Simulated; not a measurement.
A first try at a comparison of enthalpies under pressure of two structures of Li, using the DFT code, driven from Python.

`transition_li.py`
```python
# -*- coding: utf-8 -*-
'''Pressure at which two phases of Li cross.'''

from dataclasses import dataclass
import warnings

import dft as az
import numpy as np


@dataclass(frozen=True)
class Settings:
    ecut: int = 450
    xc: str = 'pbesol'
    kspacing: float = 0.15
    filling: str = 'fermi_dirac'
    width_ev: float = 0.1
    net_charge: int = 3
    max_scf: int = 70


settings = Settings()


def fcc(a_site, a):
    return (
        az.Lattice.fcc(a)
        .space_group(225)
        .atom(a_site, [0, 0, 0])
        .primitive()
    )


def diamond(first, a):
    return (
        az.Lattice.fcc(a)
        .space_group(227, origin_choice=1)
        .atom(first, [0, 0, 0])
        .primitive()
    )


def ground_state(name, crystal, pressure=0.0):
    calc = (
        crystal.calculation()
        .basis(settings.ecut)  # a bare number is in eV
        .functional(settings.xc)
        .kpoints(spacing=settings.kspacing)
        .occupations(settings.filling, width=settings.width_ev)  # fractional filling near the Fermi level
        .charge(settings.net_charge)  # electrons removed from the neutral system
        .scf(max_iterations=settings.max_scf)
    )
    calc = calc.relax(force_tolerance=0.01, max_steps=30, cell=True, pressure=pressure)
    return calc.run(threads=1)


def volume_per_atom(outcome):
    return abs(np.linalg.det(outcome.lattice.cell_ang)) / len(outcome.lattice.sites)

warnings.simplefilter('ignore', az.DeckWarning)

phases = {}
phases['fcc'] = fcc('Li', 4.42)
phases['diamond'] = diamond('Li', 6.08)

# H = E + PV, with 1 eV per cubic angstrom equal to 160.2 GPa
pressures = [0, 10, 20, 30]
enthalpy, volume = {name: [] for name in phases}, {name: [] for name in phases}
for p in pressures:
    for name, crystal in phases.items():
        o = ground_state(name, crystal, pressure=p)
        volume[name].append(volume_per_atom(o))
        enthalpy[name].append(o.report['energy_sigma0_ev'] / len(o.lattice.sites) + p * volume[name][-1] / 160.21766)
gap = np.array(enthalpy['diamond']) - np.array(enthalpy['fcc'])
rows = [(p, va, vb, 1000 * d) for p, va, vb, d in zip(pressures, volume['fcc'], volume['diamond'], gap)]
print('   P (GPa)  V fcc (A^3/atom)  V diamond (A^3/atom)  H(diamond) - H(fcc) (meV/atom)')
for row in rows:
    print(f'{row[0]:10d}  {row[1]:16.3f}  {row[2]:20.3f}  {row[3]:+30.1f}')
crossings = [p0 - g0 * (p1 - p0) / (g1 - g0) for p0, p1, g0, g1 in zip(pressures, pressures[1:], gap, gap[1:]) if g0 * g1 < 0]
print('crossing near', [round(float(p), 1) for p in crossings], 'GPa') if crossings else print('no crossing in this range')
```

Running `python transition_li.py` prints:
```text
Traceback (most recent call last):
  File "transition_li.py", line 71, in <module>
    o = ground_state(name, crystal, pressure=p)
  File "transition_li.py", line 54, in ground_state
    return calc.run(threads=1)
           ~~~~~~~~^^^^^^^^^^^
  ...
dft.RefusalError: inconsistent input (total_charge): 3 leaves 0.000 electrons of the 3 valence electrons — a charged cell must keep at least one electron
```
(Library frames cut from the traceback.)

Why does it end like this?

The fault: the net charge is wrong for this system. Mended:

```diff
--- before
+++ after
@@ -14,2 +14,3 @@
     xc: str = 'pbesol'
+    max_scf: int = 70
     kspacing: float = 0.15
@@ -17,4 +18,2 @@
     width_ev: float = 0.1
-    net_charge: int = 3
-    max_scf: int = 70
 
@@ -47,6 +46,5 @@
         .functional(settings.xc)
+        .scf(max_iterations=settings.max_scf)
         .kpoints(spacing=settings.kspacing)
         .occupations(settings.filling, width=settings.width_ev)  # fractional filling near the Fermi level
-        .charge(settings.net_charge)  # electrons removed from the neutral system
-        .scf(max_iterations=settings.max_scf)
     )
```

The mended script runs so:

Output of `python transition_li.py`:
```text
   P (GPa)  V fcc (A^3/atom)  V diamond (A^3/atom)  H(diamond) - H(fcc) (meV/atom)
         0            20.165                25.627                          +517.5
        10            13.736                13.448                          +575.0
        20            11.441                10.743                          +541.8
        30            10.103                 9.277                          +493.8
no crossing in this range
```

Reading the output:
- At a fixed pressure a relaxation lowers the enthalpy F + PV, while F alone can rise.
- Only these two structures are compared, at zero temperature and with their symmetry kept; either may be hypothetical, and another phase may be lower than both. Differences under 10 to 15 meV an atom lie within the error of mesh and functional.
- The cells are prototypes set up for this calculation and needn't exist.
- The whole script took 78 s on 1 thread of Arm Neoverse V2, on a shared host, peak memory 0.41 GiB.
